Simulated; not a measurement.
**Relaxing CsCl in the rocksalt type**

First guess:

```xyz
2
Lattice="0.0000 3.0565 3.0565 3.0565 0.0000 3.0565 3.0565 3.0565 0.0000" Properties=species:S:1:pos:R:3 pbc="T T T"
Cs    0.0000    0.0000    0.0000
Cl    3.0565    3.0565    3.0565
```

Theory: DFT, PBE, PAW with the program's default frozen-core files, scalar-relativistic.

Cell and atoms relax within the symmetry of the start on a 12×12×12 k mesh with 0.05 eV Fermi–Dirac smearing.

The start is built from a prototype, known or not as a phase of this compound; the cutoff is 420 eV.

No spin–orbit coupling, which matters for the heavy atoms here.

Problem. What is the pressure of the first guess?

Solution. 16.60 GPa.

Problem. What does it relax to?

Solution. a = 7.074 Å, b = 7.074 Å, c = 7.074 Å, α = 90.00°, β = 90.00°, γ = 90.00° (conventional cell), 44.25 Å³ per atom:
```
CELL_PARAMETERS angstrom
0.00000 3.53692 3.53692
3.53692 0.00000 3.53692
3.53692 3.53692 0.00000
ATOMIC_POSITIONS crystal
Cs 0.00000 0.00000 0.00000
Cl 0.50000 0.50000 0.50000
```

Problem. How much energy does the relaxation release?

Solution. 524 meV/atom.

Timing: the run behind this (2 atoms in its input) needed 28 s of wall time on one thread (processor not recorded). The program was a development build.
